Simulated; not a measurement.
Energy ranking of Zr2TaGe2 structures

Theory: DFT PBE, scalar-relativistic, plane waves, PAW. Settings: cutoff 420 eV, Γ-centred meshes spaced at most about 0.3 Å⁻¹, and about 0.25 Å⁻¹ or finer for metals (2π included), Gaussian smearing. No spin polarisation.

Formation energies are uncorrected and refer to the elements' standard structures at the same level.

Temperature and zero-point effects are left out. The comparison covers the computed candidates alone. These runs have no spin–orbit coupling, which can matter for Ta.

Invented guesses were relaxed alike, and ends that match in structure were merged. ΔE counts from the first row. Coordination counts Ge atoms around Ta and Zr (those within 1.25 times the shortest such distance or 1.15 times the sum of covalent radii, 1.27 where that leaves under three; a plus sign parts nearer from farther groups). The ends were matched against large subsets of the Crystallography Open Database and the Materials Project, so a missing match doesn't prove that a structure is unreported.

```
#           reached from  type and space group  atoms  Å³/atom  coordination  ΔE (meV/atom)  gap on mesh (eV)  in databases
1  CaZn2Sb2 type (P-3m1)       P-3m1 (No. 164)      5     20.5  Zr 3+1, Ta 6              0              0.00      no match
2            random cell      P4/mmm (No. 123)      5     27.2    Zr 4, Ta 2            840              0.00      no match
3            random cell      P6/mmm (No. 191)      5     21.5    Zr 2, Ta 6            863              0.00      no match
4            random cell       P-6m2 (No. 187)      5     30.8    Zr 2, Ta 3           1392              0.00      no match
```

The lowest: Space group P-3m1 (No. 164), trigonal, a = 4.055 Å, c = 7.204 Å. Zr has 3 Ge at 2.64 Å, 3 Zr at 3.15 Å, 1 Ge at 3.33 Å and 3 Ta at 3.46 Å; Ta is surrounded by 6 Ge at 2.69 Å and 6 Zr at 3.46 Å; around Ge lie 3 Zr at 2.64 Å and 3 Ta at 2.69 Å. Its energy over the elements is −0.22 eV/atom. It lies below the elements, which doesn't yet make it stable against other compounds or structures. An observed structure of this formula, if there is one, may be missing.

Space group P-3m1 (No. 164). a = 4.055 Å, b = 4.055 Å, c = 7.204 Å, α = 90.00°, β = 90.00°, γ = 120.00°
```
atom  site  symmetry       x       y       z
  Zr    2d       3m.  0.3333  0.6667  0.6459
  Ta    1a      -3m.  0.0000  0.0000  0.0000
  Ge    2d       3m.  0.3333  0.6667  0.1839
```

The second: Space group P4/mmm (No. 123), tetragonal, a = 5.309 Å, c = 4.821 Å. Zr is surrounded by 4 Ge at 2.65 Å and 4 Ta at 3.59 Å; Ta has 2 Ge at 2.41 Å and 8 Zr at 3.59 Å; Ge on its first site is surrounded by 2 Ta at 2.41 Å and 4 Zr at 2.65 Å; Ge on its second site has 4 Zr at 2.65 Å. Counting Ge atoms around Ta and Zr, the first has Zr 3+1, Ta 6 and the second has Zr 4, Ta 2. Shaken at random and relaxed again, row 1 came back. Cells without such a test can be saddle points. Some candidate types were left out of the draw beforehand, so a known form may be missing.
